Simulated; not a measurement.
Input

```yaml
crystal:
  lattice:
    - [0.0, 2.345385814, 2.345385814]
    - [2.345385814, 0.0, 2.345385814]
    - [2.345385814, 2.345385814, 0.0]
  atoms:
    - { symbol: Sc, position: [0.0, 0.0, 0.0] }
hamiltonian:
  xc: rpbe
  pseudopotentials:
    kind: paw
    paw:
      Sc: "pseudopotentials/Sc.paw"
basis:
  ecutwfc: 420
  fft_grid_basis: typed
kpoints:
  mp_grid: { grid: [19, 19, 19], shift: [0, 0, 0] }
magnetization:
  spin_polarized: false
scf:
  occupations: { method: fermi_dirac, width: 0.1 }
output:
  write_density: true
  write_potential: true
  elf: true
  volumetric_format: npy
```

Output

```
Engine: dft, x86_64-unknown-linux-gnu
Pseudopotentials: kind: paw
Pseudopotential: Sc, paw, valence charge 11, recommended cutoff 420 eV (normal) 
Functional definition: RPBE
  parameter kappa = 0.804
  parameter beta = 0.06672455060314922
  exchange = rpbe_x(kappa = kappa, mu = beta*pi^2/3)
  correlation = pbe_c(beta = beta)
Crystal: 1 atoms, lattice volume = 25.803 Å³
Basis set: ecut = 420 eV, 531 PW (Γ)
Bands: 10, of which v1, the nominal top of the filled ones, is band 6 counted from 1 (5 counted from 0)
Symmetry: 48 space group operations
Space group: Fm-3m (ITA 225), of the structure as read, at distance tolerance 3.0e-5 Å
k-points: 220 of 6859
Non-local potential: Sc, projectors of the file, l = 0: 3, l = 1: 2, l = 2: 3, l = 3: 1
PAW form: soft (Blöchl's): semilocal exchange-correlation on the pseudo side does not see the compensation charge
PAW frozen core: Sc, regenerated for the run's functional, and the local potential with it (the file was generated under x = pbe(κ = 0.804, μ = 0.2195149727645171), c = pbe(β = 0.06672455060314922))
PAW one-centre angular grid: Sc, 590 points (default); XC on 64 Gauss nodes
Initial density: superposition of atomic densities (neutral atoms: chi_scale 0, normalization atom), corrected by the library's trained network
Initial wavefunctions: pseudopotential atomic-orbital guess
Functional: x = rpbe, c = pbe(β = 0.06672455060314922)
SCF iter   1: F=—  HF=-2140.141530 eV  |F-HF|=—  |Δ(HF+E_count)|=         —  Δρ=1.89e-3  dr2=4.19e-4  ethr=1.77e-3  ⟨swp⟩=4.1  Hψ=11097  notcnv=0
SCF iter   2: F=—  HF=-2140.141443 eV  |F-HF|=—  |Δ(HF+E_count)|=   8.65e-5  Δρ=1.19e-3  dr2=2.12e-4  ethr=3.81e-6  ⟨swp⟩=1.7  Hψ=4211  notcnv=0
SCF iter   3: F=—  HF=-2140.141637 eV  |F-HF|=—  |Δ(HF+E_count)|=   1.93e-4  Δρ=5.33e-4  dr2=8.36e-5  ethr=1.93e-6  ⟨swp⟩=2.1  Hψ=3162  notcnv=0
SCF iter   4: F=—  HF=-2140.141607 eV  |F-HF|=—  |Δ(HF+E_count)|=   2.98e-5  Δρ=1.06e-4  dr2=2.03e-6  ethr=7.60e-7  ⟨swp⟩=2.7  Hψ=3669  notcnv=0
iter 5 did not close the SCF: its close was put off for the readings that it lacked (scf_convergence_deferred on its scf_iter line)
SCF iter   5: F=-2140.141607 eV  HF=-2140.141607 eV  |F-HF|=1.90e-8  |Δ(HF+E_count)|=   7.41e-8  Δρ=1.36e-5  dr2=5.12e-8  ethr=1.84e-8  ⟨swp⟩=2.7  Hψ=3701  notcnv=0
SCF iter   6: F=-2140.141607 eV  HF=-2140.141607 eV  |F-HF|=3.77e-9  |Δ(HF+E_count)|=   1.65e-9  Δρ=4.85e-6  dr2=6.98e-9  ethr=4.65e-10  ⟨swp⟩=1.0  Hψ=5535  notcnv=0
SCF 1 converged in 6 iterations: F = -2140.141607 eV  dr2 = 6.98e-9
SCF converged after 6 iterations
Free energy (F): -2140.141607 eV
Harris-Foulkes:  -2140.141607 eV  (|F-HF|=3.77e-9)
Internal energy: -2140.074528 eV  (E = F + TS)
E sigma→0 (E₀):  -2140.108068 eV
Entropy (-TS):   -0.067079 eV (-67.079 meV/atom)
Fermi energy:    8.916048 eV
--- Per-component energies (eV) ---
  E_band       = -174.486123
  E_kinetic    = 259.774156
  E_local      = -861.172986  (includes V_loc(G=0)·N_el)
  E_nonlocal   = 82.093018
  E_hartree    = 294.343401
  E_xc         = -104.135071
  E_vxc        = -128.444421  (∫ρ·V_xc dr)
  E_paw        = -959.416120  (= ΣΔE_a)
  E_vpaw       = -115.425213  (= ΣTr[D̂ρ^β])
  E_aug_tail   = 0.000011  (compensation charges beyond the density's cutoff)
  E_ewald      = -851.508838
  E_core_change = -0.052098  (= ΣΔE_core)
  E_smearing   = -0.067079  (= −TS)
  E_closure    = 0.000000  (closes the sum)
  Σ components = -2140.141607   (vs F -2140.141607, Δ=0.00e0)
--- Band table (eV; the first three rows and the last of 220) ---
  k-point 0: bands = ["-40.7937", "-19.1630", "-19.1630", "-19.1630", "3.8146", "10.4494", "10.4494", "10.4494", "11.7432", "11.7432"]
  k-point 1: bands = ["-40.7924", "-19.1723", "-19.1642", "-19.1642", "3.8818", "10.3992", "10.4743", "10.4743", "11.7256", "11.7256"]
  k-point 2: bands = ["-40.7887", "-19.1988", "-19.1677", "-19.1677", "4.0806", "10.2589", "10.5402", "10.5402", "11.6840", "11.6840"]
  k-point 219: bands = ["-40.7308", "-19.3853", "-19.3725", "-19.2830", "8.3099", "9.0105", "9.1881", "11.3151", "12.7497", "15.2553"]
```

Timing: the run behind this needed 2.3 s of wall time on 2 threads of Intel Xeon Platinum 8488C (Sapphire Rapids). The host was shared, and the program was a development build.
